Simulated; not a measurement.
**Is this AlGa₃O₆ structure a true minimum?**

It was reached by relaxing an invented guess, and it needn't be the stable form of this composition.

Computed with an electronic-structure code, DFT PBE, scalar-relativistic, plane waves, PAW. Cutoff 420 eV; k points 8×8×4 on the computed 10-atom cell (Γ-centred); Gaussian smearing, width 0.02 eV; no spin polarisation.

The cell below (10 atoms, space group Cm (No. 8)) is relaxed within its symmetry.

```yaml
crystal:
  lattice:
    - [6.18391, -1.52647, 0.00000]
    - [6.18391, 1.52647, 0.00000]
    - [-1.36056, 0.00000, 5.66050]
  atoms:
    - { symbol: Al, position: [0.08920, 0.08920, 0.79332] }
    - { symbol: Ga, position: [0.91033, 0.91033, 0.20479] }
    - { symbol: Ga, position: [0.65775, 0.65775, 0.31307] }
    - { symbol: Ga, position: [0.34290, 0.34290, 0.68512] }
    - { symbol: O, position: [0.83729, 0.83729, 0.89019] }
    - { symbol: O, position: [0.15924, 0.15924, 0.09957] }
    - { symbol: O, position: [0.51021, 0.51021, 0.74787] }
    - { symbol: O, position: [0.49590, 0.49590, 0.25995] }
    - { symbol: O, position: [0.17143, 0.17143, 0.57065] }
    - { symbol: O, position: [0.82575, 0.82575, 0.43548] }
```

For the test it was strained at random (σ = 1.5 % a component), the atoms were moved at random (σ = 0.10 Å), and all was relaxed again on a coarse 4×4×4 mesh (in the run’s order of axes) with 0.10 eV smearing, with no symmetry imposed.

Q: Does it come back?

A: It returns, within 1 meV/atom of the unmoved cell on that mesh and with the same symmetry when read at 0.1 Å. So it is stable against the distortions that fit this cell and that this random move excites. Modes that don't fit the cell aren't tested.

Wall time of the runs with 10 atoms in the input, where recorded: PBE single point, 2.9 s; PBE cell relaxation (2 runs), 15 to 28 s each. They ran on 4 threads of Intel Xeon 6975P-C (Granite Rapids). Launch command: `dft run input.yaml --threads 4 --pin off --max-ram 8192MiB --backend cpu --events-out ev --progress --plain --runs-dir out`. This isn't a like-for-like benchmark. The hosts were shared, so the times are rough. The program was a development build.
